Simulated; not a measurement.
Tl$_{3}$BSe$_{3}$, a known structure type with other elements, at an estimated volume

```yaml
crystal:
  lattice:
    - [5.66132, -0.04707, -0.02818]
    - [-0.08385, 9.94468, -0.11491]
    - [-1.01815, -0.07028, 6.81657]
  atoms:
    - { symbol: Se, position: [0.68099, 0.24331, 0.40726] }
    - { symbol: Se, position: [0.33965, 0.76262, 0.55579] }
    - { symbol: Tl, position: [0.72962, 0.53879, 0.34281] }
    - { symbol: Tl, position: [0.25163, 0.03695, 0.65351] }
    - { symbol: Tl, position: [0.25963, 0.45623, 0.67903] }
    - { symbol: Tl, position: [0.70398, 0.95196, 0.32405] }
    - { symbol: B, position: [0.41686, 0.26901, 0.26554] }
    - { symbol: B, position: [0.58281, 0.74805, 0.75359] }
    - { symbol: Se, position: [0.20269, 0.10492, 0.16901] }
    - { symbol: Se, position: [0.73706, 0.56923, 0.81998] }
    - { symbol: Se, position: [0.74357, 0.91370, 0.86046] }
    - { symbol: Se, position: [0.25409, 0.41985, 0.19311] }
    - { symbol: Tl, position: [0.82191, 0.23703, 0.95874] }
    - { symbol: Tl, position: [0.22823, 0.74076, 0.03814] }
```

Level: r2SCAN, no spin polarisation; 500 eV; 3×2×3 (shifted by 0, 0, 0.5 steps) mesh; methfessel-paxton occupations (width 0.0518 eV); the program, fixed geometry.

(1) Is it stable against the elements?

(2) What is the character of the valence top and the conduction bottom?

(3) Which atom feels the largest force, and which way?

(4) What is the band gap?

(5) What does the stress say?

Origin: a known structure type with other elements, at an estimated volume, so it need not be a known compound. Caveats: an odd or shifted mesh can miss the band edges, so this level's true gap may be smaller; no spin-orbit coupling, which can shift this gap by tenths of an eV; atoms or cell far from equilibrium.

Results:

(1) -0.25 eV an atom against the elements' usual phases (free molecules for gases, crystals otherwise, with no correction for O₂ or N₂), so it is bound against them; other compounds may still compete. Relaxing would lower it.

(2) Within 0.7 eV of the edges, the states project mainly on Se p (74 %) and Tl s (12 %) below the gap and on Tl p (66 %) and Se p (13 %) above it.

(3) The largest is on Se1: 7.33 eV/Å, components (5.86, -0.77, 4.34). It makes 176° with the line to a nearest neighbour, B7 at 1.68 Å, pointing away from it.

(4) The gap on the k mesh is 1.34 eV; the mesh may miss the band edges, so the true gap of this level can be smaller.

(5) The pressure is 5.1 GPa (compression positive), so with the atoms held at these fractions the cell would first expand; the forces are large, so a full relaxation may end otherwise. The principal stresses 1.0, 4.7, 9.8 GPa differ, so its shape would change too.

The run behind this (14 atoms in its input) took 2.1 min (wall time) on one thread (processor not recorded). The program was a development build.
